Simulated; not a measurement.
Computed with DFT PBE, scalar-relativistic, plane waves, PAW. Several structures of Li₂AlO from a search were relaxed, and the powder pattern of one of them was computed from 10° to 70° in 2θ (λ = 1.5406 Å).

Cu Kα1 powder pattern (kinematic, no thermal factors).
```json
{"2θ (°)": "11.87", "relative intensity": "100"}
{"2θ (°)": "23.86", "relative intensity": "8"}
{"2θ (°)": "36.13", "relative intensity": "3"}
{"2θ (°)": "36.55", "relative intensity": "11"}
{"2θ (°)": "38.56", "relative intensity": "12"}
{"2θ (°)": "44.12", "relative intensity": "21"}
{"2θ (°)": "52.33", "relative intensity": "13"}
{"2θ (°)": "62.52", "relative intensity": "6"}
{"2θ (°)": "65.79", "relative intensity": "6"}
{"2θ (°)": "67.12", "relative intensity": "4"}
```

Question: Which structure gives it?
A.

```cif
data_structure
_symmetry_space_group_name_H-M 'R3m:H'
_symmetry_Int_Tables_number 160
_cell_length_a 3.3501
_cell_length_b 3.3501
_cell_length_c 16.7362
_cell_angle_alpha 90.000
_cell_angle_beta 90.000
_cell_angle_gamma 120.000
_cell_volume 162.67
loop_
_atom_site_label
_atom_site_type_symbol
_atom_site_symmetry_multiplicity
_atom_site_Wyckoff_symbol
_atom_site_fract_x
_atom_site_fract_y
_atom_site_fract_z
_atom_site_occupancy
Li1 Li 3 a 0.00000 0.00000 0.23170 1
Li2 Li 3 a 0.66667 0.33333 0.12714 1
Al1 Al 3 a 0.00000 0.00000 0.01296 1
O1 O 3 a 0.00000 0.00000 0.12054 1
```

B.

```cif
data_structure
_symmetry_space_group_name_H-M 'P3m1'
_symmetry_Int_Tables_number 156
_cell_length_a 2.8367
_cell_length_b 2.8367
_cell_length_c 7.4523
_cell_angle_alpha 90.000
_cell_angle_beta 90.000
_cell_angle_gamma 120.000
_cell_volume 51.93
loop_
_atom_site_label
_atom_site_type_symbol
_atom_site_symmetry_multiplicity
_atom_site_Wyckoff_symbol
_atom_site_fract_x
_atom_site_fract_y
_atom_site_fract_z
_atom_site_occupancy
Li1 Li 1 c 0.66667 0.33333 0.59528 1
Li2 Li 1 a 0.00000 0.00000 0.94509 1
Al1 Al 1 a 0.00000 0.00000 0.28653 1
O1 O 1 c 0.66667 0.33333 0.14100 1
```

C.

```cif
data_structure
_symmetry_space_group_name_H-M 'Immm'
_symmetry_Int_Tables_number 71
_cell_length_a 2.9124
_cell_length_b 3.8752
_cell_length_c 9.0451
_cell_angle_alpha 90.000
_cell_angle_beta 90.000
_cell_angle_gamma 90.000
_cell_volume 102.08
loop_
_atom_site_label
_atom_site_type_symbol
_atom_site_symmetry_multiplicity
_atom_site_Wyckoff_symbol
_atom_site_fract_x
_atom_site_fract_y
_atom_site_fract_z
_atom_site_occupancy
Li1 Li 4 j 0.00000 0.50000 0.64587 1
Al1 Al 2 d 0.00000 0.50000 0.00000 1
O1 O 2 a 0.00000 0.00000 0.00000 1
```

D.

```cif
data_structure
_symmetry_space_group_name_H-M 'P-3m1'
_symmetry_Int_Tables_number 164
_cell_length_a 3.0096
_cell_length_b 3.0096
_cell_length_c 6.4046
_cell_angle_alpha 90.000
_cell_angle_beta 90.000
_cell_angle_gamma 120.000
_cell_volume 50.24
loop_
_atom_site_label
_atom_site_type_symbol
_atom_site_symmetry_multiplicity
_atom_site_Wyckoff_symbol
_atom_site_fract_x
_atom_site_fract_y
_atom_site_fract_z
_atom_site_occupancy
Li1 Li 2 d 0.66667 0.33333 0.61302 1
Al1 Al 1 a 0.00000 0.00000 0.00000 1
O1 O 1 b 0.00000 0.00000 0.50000 1
```

Answer: B. Its strongest line, at 2θ = 11.87°, has d = λ/(2 sin θ) = 7.452 Å and is the (0 0 1) reflection of the conventional P3m1 cell with a = 2.837 Å, c = 7.452 Å. The others have their strongest lines at 19.6° (Immm); 31.3° (R3m); 44.8° (P-3m1). In energy it lies 49 meV/atom above the lowest of those shown.

These are computed cells and needn't be stable.

Time and hardware: 4 of the runs behind this (PBE cell relaxation; inputs of 4 atoms) took 21 to 76 s of wall time each, on one thread of Intel Xeon Platinum 8488C (Sapphire Rapids). Launch command: `dft run input.yaml --threads 1 --pin off --max-ram 2560MiB --backend cpu --events-out ev --progress --plain --runs-dir out`. The hosts were shared, so the times are rough. The program was a development build.
